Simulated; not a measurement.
# SiC: single point with PBE

SiC:

```
Si C
1.0
     0.00000    2.41751    2.41751
     2.41751    0.00000    2.41751
     2.41751    2.41751    0.00000
Si C
1 1
Direct
  0.00000 0.00000 0.00000
  0.50000 0.50000 0.50000
```

The cell was built by a generator and needn't be a form met in nature.

```json
{
 "Program": "unnamed code",
 "Task": "single point",
 "Functional": "PBE",
 "Potentials or basis": "built-in PAW",
 "Cutoff": "420 eV (not typed: the program's choice for these potentials)",
 "k mesh": "10 × 10 × 10",
 "Occupations": "gaussian, width 0.028 eV",
 "Spin": "no spin polarisation"
}
```

| Item | Value |
| --- | --- |
| Pressure | -38.4 GPa |
| Band gap on the k mesh | none (metal or under the smearing width) |

Levels at points of the mesh, in eV from the Fermi level:
```
             k point  band 2  band 3  band 4  band 5  band 6  band 7
  (0.00, 0.00, 0.00)    0.13    0.13    0.13    0.27    7.59    7.59
 (0.00, 0.00, -0.50)   -8.07    0.02    0.02    3.06    3.54    3.54
(0.00, -0.50, -0.50)   -5.61   -3.44   -2.37   -2.37    4.50    8.73
```

It took 0.44 s on 2 threads of Arm Neoverse V2, on a shared host, peak memory 0.26 GiB.

Caveat: the pressure on the cell as given is tens of GPa.
